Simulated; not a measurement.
# WO2: a single point and what it writes

Aim: for WO2, a structure type of another compound, with these elements put in, find gap or metal, charges, bonding, and the stress on the cell. The atoms and the cell stay fixed.

Computed, not measured: unnamed code, DFT, r2SCAN, with U = 1.63 eV and J = 0.59 eV on W d, spin-orbit coupling, plane waves, PAW.

### Step 1. The cell

The structure is tetragonal, space group P4_2/mnm (No. 136). Conventional cell: a = 4.718 Å, b = 4.718 Å, c = 3.101 Å, α = 90.00°, β = 90.00°, γ = 90.00°. W (site symmetry mmm) is surrounded by 6 O at 2.03 Å. O (site symmetry m2m) has 3 W at 2.03 Å as nearest neighbours.

Coordinates:

```
CELL_PARAMETERS angstrom
4.71789 0.00000 0.00000
0.00000 4.71789 0.00000
0.00000 0.00000 3.10131
ATOMIC_POSITIONS crystal
W 0.00000 0.00000 0.00000
W 0.50000 0.50000 0.50000
O 0.30400 0.30400 0.00000
O 0.69600 0.69600 0.00000
O 0.80400 0.19600 0.50000
O 0.19600 0.80400 0.50000
```

It is a restart: the density comes from an earlier run on this cell. That solution has no atom with a moment over 0.3 μB.

### Step 2. The run

Contents of input.yaml:

```yaml
crystal:
  lattice:
    - [4.71789154, 0.0, 0.0]
    - [0.0, 4.71789154, 0.0]
    - [0.0, 0.0, 3.10131391]
  atoms:
    - { symbol: W, position: [0.0, 0.0, 0.0] }
    - { symbol: W, position: [0.5, 0.5, 0.5] }
    - { symbol: O, position: [0.304, 0.304, 0.0] }
    - { symbol: O, position: [0.696, 0.696, 0.0] }
    - { symbol: O, position: [0.804, 0.196, 0.5] }
    - { symbol: O, position: [0.196, 0.804, 0.5] }
kpoints:
  mp_grid: { grid: [4, 4, 6], shift: [0.0, 0.0, 0.5] }
  band_path:
    path:
      - [0.0, 0.0, 0.0]
      - [0.0, 0.5, 0.0]
      - [0.5, 0.5, 0.0]
      - [0.0, 0.0, 0.0]
      - [0.0, 0.0, 0.5]
      - [0.0, 0.5, 0.5]
      - [0.5, 0.5, 0.5]
      - [0.0, 0.0, 0.5]
    npoints: 7
magnetization:
  noncollinear: true
  spin_orbit: true
scf:
  occupations: { method: fermi_dirac }
  lower_state_search: "off"
  max_iter: 200
hamiltonian:
  pseudopotentials: { kind: paw_fr }
  xc: r2scan
  hubbard:
    projectors: all-electron-ortho-atomic
    sites: [{ species: W, l: d, u: 1.63, j: 0.59 }]
basis:
  ecutwfc: 500
  fft_grid_basis: typed
output:
  forces: true
  stress: true
  eigenvalues: true
  bader: true
  populations: true
  elf: true
  write_potential: true
  volumetric_format: npy
  dos:
    e_range: [-12, 8]
    de: 0.05
    projected: { site_lists: { O: [O], W: [W] } }
    method: { smearing: { sigma: 0.1, scheme: gaussian } }
checkpoint:
  read: saved_state
```

Output:

```text
Warning: RAYON_NUM_THREADS=2 ignored (pool sized by the plan → 2); use --threads N
W: projections on atomic orbitals take those of the free atom [Kr 4d10 4f14] 5s2 5p6 5d4 6s2, of charge +0.00 (hamiltonian.pseudopotentials.projection_atoms); the dataset's partial waves leave at most 1.4e-6 of an orbital's norm unspanned inside its sphere
O: projections on atomic orbitals take those of the free atom [He] 2s2 2p4, of charge +0.00 (hamiltonian.pseudopotentials.projection_atoms); the dataset's partial waves leave at most 1.5e-11 of an orbital's norm unspanned inside its sphere
Engine: dft, x86_64-unknown-linux-gnu
Pseudopotentials: kind: paw_fr
Pseudopotential: W, paw_fr, valence charge 14, recommended cutoff 500 eV (meta_gga), W.paw#standard-fr
Pseudopotential: O, paw_fr, valence charge 6, recommended cutoff 500 eV (meta_gga), O.paw#standard-fr
Functional definition: r2SCAN
  parameter k0 = 0.174
  parameter k1 = 0.065
  parameter a1 = 4.9479
  exchange = r2scan_x(k0 = k0, k1 = k1, a1 = a1)
  correlation = r2scan_c
non-collinear run that drives no moment, with spin-orbit: no starting moment large enough to seed its density (crystal.atoms[].spin), no starting occupations that ask for one, no magnetisation constraint and no magnetic field, so the semilocal B_xc is pinned to zero
Crystal: 6 atoms, lattice volume = 69.031 Å³
Basis set: ecut = 500 eV, 1747 PW (Γ), exchange–correlation on 144×144×96 points (64 copies of the dense FFT grid, shifted against one another)
Bands: 64, of which v1, the nominal top of the filled ones, is band 52 counted from 1 (51 counted from 0)
Symmetry: 16 space group operations + 16 with time reversal
Magnetic group: BNS 136.496 (UNI 1156), of the structure as read, at distance tolerance 4.1e-5 Å
k-points: 18 of 96
Projection manifold: j_resolved (fully-relativistic pseudo-atomic orbitals)
Non-local potential: W, projectors of the file, l = 0: 3, l = 1: 4, l = 2: 4, l = 3: 2
Non-local potential: O, projectors of the file, l = 0: 2, l = 1: 4, l = 2: 2
PAW form: soft (Blöchl's): semilocal exchange-correlation on the pseudo side does not see the compensation charge
PAW frozen core: W, regenerated for the run's functional (the file was generated under x = pbe(κ = 0.804, μ = 0.2195149727645171), c = pbe(β = 0.06672455060314922))
PAW frozen core: O, regenerated for the run's functional (the file was generated under x = pbe(κ = 0.804, μ = 0.2195149727645171), c = pbe(β = 0.06672455060314922))
PAW one-centre angular grid: W, 590 points (default); XC on 160 Gauss nodes
PAW one-centre angular grid: O, 302 points (default); XC on 160 Gauss nodes
Initial density: read from a saved state, or passed on in memory by an earlier SCF of this step, an earlier step, the calling program or the single point that the run made first
Initial wavefunctions: pseudopotential atomic-orbital guess
Functional: x = r2scan, c = r2scan; τ floored in thin density (d = 2e-4 eV/Å³)
iter 1 solved again at ethr=1.36e-6 eV; its pass at ethr=3.10e-3 eV (dr2=7.05e-4 eV) is discarded
SCF iter   1: F=-23018.358558 eV  HF=-23018.334867 eV  |F-HF|=2.37e-2  |Δ(HF+E_count)|=         —  Δρ=3.09e-3  dr2=6.70e-4  dr2_τ=2.36e-3  dr2_m=0.00e0 (ungated)  ethr=1.36e-6  |M|=0.00e0 ∫|m|=0.00e0 μB  |m|>n=0.0e0 m-floor=0.0e0 τ_xc=0.0e0  β_m=0.30  ⟨swp⟩=2.6  Hψ=8018  notcnv=0
preconditioner: auto → Kerker (q_TF=auto, 2.602 Å⁻¹)  [metal: Δε(μ)=0.025 eV  Ē_g=11.634 eV  σ=0.100 eV  W_gap=0.06  n_scr=18 (ndim 8)  ℏωp=26.8 eV  f_vac=0.024  D(μ)=3.93/eV (n_scr^D=38)]
spin=Noncollinear: Kerker preconditioning applied to the charge; magnetization (m_x, m_y, m_z) channels mix plain (no charge-response kernel on spin).
SCF iter   2: F=-23018.359499 eV  HF=-23018.357090 eV  |F-HF|=2.41e-3  |Δ(HF+E_count)|=   2.22e-2  Δρ=2.26e-3  dr2=3.42e-4  dr2_τ=1.73e-4  dr2_m=0.00e0 (ungated)  ethr=1.29e-6  |M|=0.00e0 ∫|m|=0.00e0 μB  |m|>n=0.0e0 m-floor=0.0e0 τ_xc=0.0e0  β_m=0.65  ⟨swp⟩=2.0  Hψ=2246  notcnv=0
SCF iter   3: F=-23018.359643 eV  HF=-23018.359615 eV  |F-HF|=2.76e-5  |Δ(HF+E_count)|=   2.53e-3  Δρ=2.46e-4  dr2=1.93e-5  dr2_τ=3.44e-6  dr2_m=0.00e0 (ungated)  ethr=6.58e-7  |M|=0.00e0 ∫|m|=0.00e0 μB  |m|>n=0.0e0 m-floor=0.0e0 τ_xc=0.0e0  β_m=0.59  ⟨swp⟩=2.0  Hψ=2174  notcnv=0
SCF iter   4: F=-23018.359654 eV  HF=-23018.359648 eV  |F-HF|=5.71e-6  |Δ(HF+E_count)|=   3.30e-5  Δρ=7.27e-5  dr2=1.35e-6  dr2_τ=2.19e-7  dr2_m=0.00e0 (ungated)  ethr=3.71e-8  |M|=0.00e0 ∫|m|=0.00e0 μB  |m|>n=0.0e0 m-floor=0.0e0 τ_xc=0.0e0  β_m=0.70  ⟨swp⟩=2.0  Hψ=1754  notcnv=0
SCF iter   5: F=-23018.359655 eV  HF=-23018.359654 eV  |F-HF|=3.45e-7  |Δ(HF+E_count)|=   5.88e-6  Δρ=2.97e-5  dr2=2.56e-7  dr2_τ=1.28e-8  dr2_m=0.00e0 (ungated)  ethr=2.59e-9  |M|=0.00e0 ∫|m|=0.00e0 μB  |m|>n=0.0e0 m-floor=0.0e0 τ_xc=0.0e0  β_m=0.85  ⟨swp⟩=2.0  Hψ=1822  notcnv=0
SCF iter   6: F=-23018.359655 eV  HF=-23018.359655 eV  |F-HF|=1.14e-8  |Δ(HF+E_count)|=   3.79e-7  Δρ=5.14e-6  dr2=1.11e-8  dr2_τ=5.45e-10  dr2_m=0.00e0 (ungated)  ethr=1.92e-10  |M|=0.00e0 ∫|m|=0.00e0 μB  |m|>n=0.0e0 m-floor=0.0e0 τ_xc=0.0e0  ⟨swp⟩=10.9  Hψ=8338  notcnv=0
SCF 1 converged in 6 iterations: F = -23018.359655 eV  dr2 = 1.11e-8
NSCF: frozen V_eff on 50 k-points
SCF converged after 6 iterations
Magnetization: |M| = 0.0000 μB,  M = (+0.0000, +0.0000, +0.0000) μB
Absolute magnetization: 0.0000 μB (∫|m|)
  site 0: m = (+0.0000, +0.0000, +0.0000) μB, |m| = 0.0000 μB  (R = 0.84 Å)
  site 1: m = (+0.0000, +0.0000, +0.0000) μB, |m| = 0.0000 μB  (R = 0.84 Å)
  site 2: m = (+0.0000, +0.0000, +0.0000) μB, |m| = 0.0000 μB  (R = 0.84 Å)
  site 3: m = (+0.0000, +0.0000, +0.0000) μB, |m| = 0.0000 μB  (R = 0.84 Å)
  site 4: m = (+0.0000, +0.0000, +0.0000) μB, |m| = 0.0000 μB  (R = 0.84 Å)
  site 5: m = (+0.0000, +0.0000, +0.0000) μB, |m| = 0.0000 μB  (R = 0.84 Å)
Free energy (F): -23018.359655 eV
Harris-Foulkes:  -23018.359655 eV  (|F-HF|=1.14e-8)
Internal energy: -23018.226499 eV  (E = F + TS)
E sigma→0 (E₀):  -23018.293077 eV
Entropy (-TS):   -0.133155 eV (-22.193 meV/atom)
Fermi energy:    14.232698 eV
--- Per-component energies (eV) ---
  E_band       = -415.915584
  E_kinetic    = 1604.452967
  E_local      = -3134.925638  (includes V_loc(G=0)·N_el)
  E_nonlocal   = 183.960502
  E_hartree    = 1112.013853
  E_xc         = -786.568490
  E_vxc        = -934.444096  (∫ρ·V_xc dr)
  E_hubbard    = 2.345933  (on-site DFT+U / exact-exchange correction)
  E_vhub       = 0.456761  (the Hubbard potential's part of the band-sum identity)
  E_paw        = -17770.530794  (= ΣΔE_a)
  E_vpaw       = -412.319451  (= ΣTr[D̂ρ^β])
  E_aug_tail   = 0.003815  (compensation charges beyond the density's cutoff)
  E_vtau       = 52.869060  (kinetic-family band-sum trace: ∫τ·v_τ [+ j·A + Jᵃ·Aᵃ] dr)
  E_ewald      = -4227.630411
  E_core_change = -1.348235  (= ΣΔE_core)
  E_smearing   = -0.133155  (= −TS)
  E_closure    = 0.000000  (closes the sum)
  Σ components = -23018.359655   (vs F -23018.359655, Δ=0.00e0)
--- DFT+U+J on-site energies (Liechtenstein; fll double counting; per corrected site; eV) ---
  site 0 (l=d): U=1.6300  J=0.5900  Tr N=4.0722  E_int=10.124513  E_dc=8.951547  E_U=1.172966
  site 1 (l=d): U=1.6300  J=0.5900  Tr N=4.0722  E_int=10.124513  E_dc=8.951547  E_U=1.172966
--- Hubbard shell moments (per corrected site; Tr N, ν in electrons; μ in μ_B) ---
  shell 0: Tr N=4.0722  μ_S=(+0.0000, -0.0000, +0.0000)  μ_L=(+0.0000, +0.0000, +0.0000)  μ=(+0.0000, +0.0000, +0.0000)  ν=0.2334 along (-0.707, +0.707, -0.000)
  shell 1: Tr N=4.0722  μ_S=(+0.0000, -0.0000, -0.0000)  μ_L=(+0.0000, +0.0000, -0.0000)  μ=(+0.0000, +0.0000, -0.0000)  ν=0.2334 along (+0.707, +0.707, +0.000)
--- Forces (eV/Å), atoms counted from 1 ---
  atom   1  W      0.00000000    -0.00000000     0.00000000
  atom   2  W     -0.00000000     0.00000000     0.00000000
  atom   3  O     -0.86544096    -0.86544096     0.00000000
  atom   4  O      0.86544096     0.86544096     0.00000000
  atom   5  O     -0.86544096     0.86544096     0.00000000
  atom   6  O      0.86544096    -0.86544096     0.00000000
  max |Σ_I F_I| component: 2.22e-16 eV/Å
--- Stress (GPa, compression-positive) ---
        0.084768       0.000000       0.000000
        0.000000       0.084768       0.000000
        0.000000       0.000000     -12.531670
  P = ⅓ Tr σ = -4.1207 GPa (-41.207 kbar)
--- Band table (eV; the first three rows and the last of 18) ---
  k-point 0: bands = ["-63.3541", "-63.3541", "-63.3489", "-63.3489", "-34.1187", "-34.1187", "-34.0767", "-34.0767", "-24.5305", "-24.5305", "-24.4774", "-24.4774", "-24.3729", "-24.3729", "-24.3266", "-24.3266", "-8.7406", "-8.7406", "-7.8113", "-7.8113", "-6.9802", "-6.9802", "-6.6980", "-6.6980", "4.0084", "4.0084", "4.3853", "4.3853", "5.5854", "5.5854", "6.0827", "6.0827", "6.1216", "6.1216", "8.0078", "8.0078", "8.1149", "8.1149", "8.2932", "8.2932", "9.1668", "9.1668", "9.5841", "9.5841", "9.6257", "9.6257", "10.3456", "10.3456", "13.0338", "13.0338", "13.3855", "13.3855", "13.7801", "13.7801", "14.3044", "14.3044", "14.3506", "14.3506", "17.1978", "17.1978", "17.6318", "17.6318", "17.7124", "17.7124"]
  k-point 1: bands = ["-63.3471", "-63.3471", "-63.3435", "-63.3435", "-34.1362", "-34.1362", "-34.1061", "-34.1061", "-24.6058", "-24.6058", "-24.5502", "-24.5502", "-24.4484", "-24.4484", "-24.3178", "-24.3178", "-8.2037", "-8.2037", "-7.5256", "-7.5256", "-7.1977", "-7.1977", "-7.0420", "-7.0420", "4.8380", "4.8380", "4.9906", "4.9906", "6.0764", "6.0764", "6.1463", "6.1463", "6.1946", "6.1946", "6.8541", "6.8541", "7.6266", "7.6266", "8.5686", "8.5686", "8.6764", "8.6764", "8.7369", "8.7369", "8.9039", "8.9039", "9.8777", "9.8777", "13.6867", "13.6867", "13.7823", "13.7823", "14.3695", "14.3695", "14.7639", "14.7639", "14.8371", "14.8371", "16.5134", "16.5134", "18.4503", "18.4503", "19.0235", "19.0235"]
  k-point 2: bands = ["-63.3395", "-63.3395", "-63.3382", "-63.3382", "-34.1507", "-34.1507", "-34.1399", "-34.1399", "-24.7202", "-24.7202", "-24.6975", "-24.6975", "-24.3782", "-24.3782", "-24.3273", "-24.3273", "-7.5587", "-7.5587", "-7.5093", "-7.5093", "-7.3835", "-7.3835", "-7.2217", "-7.2217", "5.5188", "5.5188", "5.6834", "5.6834", "5.9974", "5.9974", "6.4505", "6.4505", "6.4732", "6.4732", "6.5876", "6.5876", "7.3195", "7.3195", "7.7237", "7.7237", "7.7549", "7.7549", "8.7175", "8.7175", "8.9985", "8.9985", "9.1108", "9.1108", "14.2185", "14.2185", "14.4849", "14.4849", "14.9209", "14.9209", "15.0735", "15.0735", "15.4543", "15.4543", "15.7114", "15.7114", "18.9918", "18.9918", "19.1711", "19.1711"]
  k-point 17: bands = ["-63.3388", "-63.3388", "-63.3388", "-63.3388", "-34.1454", "-34.1454", "-34.1454", "-34.1454", "-24.7096", "-24.7096", "-24.7096", "-24.7096", "-24.3541", "-24.3541", "-24.3541", "-24.3541", "-7.5312", "-7.5312", "-7.5312", "-7.5312", "-7.2826", "-7.2826", "-7.2826", "-7.2826", "5.3975", "5.3975", "5.3975", "5.3975", "5.7365", "5.7365", "5.7365", "5.7365", "6.5147", "6.5147", "6.5147", "6.5147", "7.6775", "7.6775", "7.6775", "7.6775", "8.9809", "8.9809", "8.9809", "8.9809", "9.6171", "9.6171", "9.6171", "9.6171", "14.2241", "14.2241", "14.2241", "14.2241", "14.6151", "14.6151", "14.6151", "14.6151", "15.3185", "15.3185", "15.3185", "15.3185", "19.3489", "19.3489", "19.3489", "19.3489"]
Occupation matrices written to <dir>
--- Löwdin populations: 6 sites ---
  site symbol       q [e]
     0      W     12.5131
     1      W     12.5131
     2      O      6.6906
     3      O      6.6906
     4      O      6.6906
     5      O      6.6906
  spilling = 0.004068 (of n_electrons = 52.000000)
--- Bader charges: 6 sites ---
  site symbol  charge [e]  shift [e]  m_x [muB]  m_y [muB]  m_z [muB]
     0      W      2.4716     0.0011     0.0000     0.0000     0.0000
     1      W      2.4716     0.0011     0.0000     0.0000     0.0000
     2      O     -1.2358     0.0006     0.0000     0.0000     0.0000
     3      O     -1.2358     0.0006     0.0000     0.0000     0.0000
     4      O     -1.2358     0.0006     0.0000     0.0000     0.0000
     5      O     -1.2358     0.0006     0.0000     0.0000     0.0000
  estimated error of the sums over rays = 3.5e-4 e
```

Wall time 58 s (2 threads of an x86-64 CPU, shared host); peak memory 1.1 GiB.

### Step 3. Forces and stress

The largest forces, with each atom's nearest neighbour:

```
atom  force (eV/Å)  nearest  distance (Å)             direction
  O6         1.224       W2          2.03  (others are as near)
  O3         1.224       W1          2.03  (others are as near)
  O4         1.224       W1          2.03  (others are as near)
  O5         1.224       W2          2.03  (others are as near)
```

Diagonalising the stress gives -12.53, 0.08, 0.08 GPa, so P = -4.12 GPa (positive in compression).

### Step 4. Bands along the path

Levels near the Fermi level at the path's corners (eV):

```
point  band 52  band 53  band 54  band 55  band 56  band 57
    Γ    -1.06    -0.46    -0.46     0.00     0.00     0.07
    X    -0.51     0.52     0.52     0.52     0.52     1.47
    M    -1.21    -0.04    -0.04    -0.04    -0.04     1.68
    Γ    -1.06    -0.46    -0.46     0.00     0.00     0.07
    Z     0.40     0.61     0.61     0.61     0.61     1.38
    R    -1.03     0.73     0.73     0.93     0.93     1.60
    A    -0.10     0.45     0.45     0.45     0.45     1.18
    Z     0.40     0.61     0.61     0.61     0.61     1.38
```

The same bands between the corners:

```
distance (1/Å)  band 54  band 55
          0.00    -0.46     0.00
          0.19    -0.29     0.12
          0.38     0.08     0.37
          0.57     0.43     0.53
          0.76     0.49     0.49
          0.95     0.30     0.30
          1.14     0.07     0.07
          1.33    -0.04    -0.04
          1.60    -0.05     0.31
          1.87    -0.11     0.39
          2.14    -0.38     0.04
          2.42    -0.45     0.05
          2.71    -0.08     0.41
          3.00     0.63     0.84
          3.29     0.61     0.61
          3.48     0.64     0.78
          3.67     0.69     0.88
          3.86     0.73     0.92
          4.05     0.73     0.92
          4.24     0.72     0.88
          4.43     0.64     0.66
          4.62     0.45     0.45
          4.89     0.37     0.79
          5.16     0.44     0.80
          5.43     0.58     0.73
```

### Step 5. Density of states

Counts of states in windows (eV from the Fermi level; Gaussian smearing of 0.1 eV), total and projected:

```
from    to  total   O p   W d
-4.5  -4.0   0.70  0.68  0.01
-4.0  -3.5   0.06  0.06  0.00
-3.5  -3.0   0.00  0.00  0.00
-3.0  -2.5   0.00  0.00  0.00
-2.5  -2.0   0.00  0.00  0.00
-2.0  -1.5   0.00  0.00  0.00
-1.5  -1.0   0.23  0.02  0.20
-1.0  -0.5   1.87  0.19  1.62
-0.5   0.0   1.88  0.25  1.58
 0.0   0.5   2.31  0.33  1.93
 0.5   1.0   2.26  0.35  1.86
 1.0   1.5   1.46  0.30  1.11
```

### Step 6. How the electrons are shared

By element, from the tables in the log (a charge is positive for electrons lost): Löwdin charges also hold the electrons that the projection spills.

```
element  atoms  Bader charge (e)  Bader volume (Å³)  Löwdin charge (e)
      W      2             +2.47               11.2              +1.49
      O      4             -1.24               11.7              -0.69
```

The Löwdin projection spills 0.4 % of the electrons and depends on the orbitals chosen; where it disagrees with Bader's partition, neither is an observable.

### Step 7. Fields in real space

Maps in the plane spanned by a and b at height 0.000 along c (axes of the input's cell), one cell: a runs left to right (14 points from zero), b bottom to top (14 points), 90° apart. These are the smooth PAW fields, not the true ones near the nuclei.

Valence density. Ten steps from '0' (0.03 e/Å³) to '9' (7.35 e/Å³), finer at the low end (step k begins (100^(k/10) - 1)/99 of the way up):
```
99741000123479
87531001355557
44321013588754
21110014799853
10000124699852
00011223567531
00134433344310
01357653221100
12589964210000
23589974100111
44578853101234
87555531001357
99743210001479
89842100012489
```

ELF less spin currents. Values, 14 rows by 14 columns:
```
0.45 0.69 0.69 0.29 0.14 0.05 0.02 0.04 0.23 0.39 0.31 0.16 0.52 0.66
0.73 0.69 0.41 0.20 0.10 0.03 0.03 0.26 0.64 0.78 0.79 0.50 0.17 0.52
0.29 0.29 0.20 0.12 0.05 0.02 0.08 0.53 0.80 0.80 0.78 0.83 0.50 0.16
0.14 0.14 0.10 0.05 0.03 0.04 0.15 0.62 0.81 0.54 0.30 0.78 0.79 0.31
0.09 0.05 0.03 0.02 0.04 0.07 0.15 0.50 0.79 0.66 0.54 0.80 0.78 0.39
0.03 0.02 0.03 0.08 0.15 0.15 0.12 0.24 0.61 0.79 0.81 0.80 0.64 0.23
0.01 0.04 0.26 0.53 0.62 0.50 0.24 0.13 0.24 0.50 0.62 0.53 0.26 0.04
0.03 0.23 0.64 0.80 0.81 0.79 0.61 0.24 0.12 0.15 0.15 0.08 0.03 0.02
0.09 0.39 0.78 0.80 0.54 0.66 0.79 0.50 0.15 0.07 0.04 0.02 0.03 0.05
0.14 0.31 0.79 0.78 0.30 0.54 0.81 0.62 0.15 0.04 0.03 0.05 0.10 0.14
0.29 0.16 0.50 0.83 0.78 0.80 0.80 0.53 0.08 0.02 0.05 0.12 0.20 0.29
0.73 0.52 0.17 0.50 0.79 0.78 0.64 0.26 0.03 0.03 0.10 0.20 0.41 0.69
0.45 0.66 0.52 0.16 0.31 0.39 0.23 0.04 0.02 0.05 0.14 0.29 0.69 0.69
0.01 0.45 0.73 0.29 0.14 0.09 0.03 0.01 0.03 0.09 0.14 0.29 0.73 0.45
```

Atoms within 0.2 Å of the plane, in fractions of a and b: W at (0.00, 0.00), O at (0.30, 0.30), O at (0.70, 0.70).

Scans along the contacts give these minima of the density:

```
contact  length (Å)  minimum at (fraction)  density (e/Å³)  ELF less spin currents
  W1–O3       2.028                   0.53           0.762                    0.22
```

### Step 8. Summary of results

```
                                                 quantity                value
                                            largest force      1.224 eV/Å on O
                                                 pressure             -4.1 GPa
                                                character                metal
density of states, mean within 0.25 eV of the Fermi level  3.9 per eV per cell
                                            Bader charges   W +2.47, O -1.24 e
```

In words: Bands cross the Fermi level: a metal; within 0.25 eV of the Fermi level the density of states averages 3.9 per eV per cell, mostly W d (84 %) and O p (14 %). By Bader's partition W gives up most (+2.47 e) and O takes most (-1.24 e). The atoms are not at rest: the largest force, 1.22 eV/Å, acts on O. At -4.1 GPa the cell is stretched and would shrink, and unequal principal stresses would change its shape.

Limits of this run: started without moments under time reversal, so no moment could form; the k mesh is coarse for a cell without a gap; a Hubbard term without moments, so a magnetic state may lie lower.
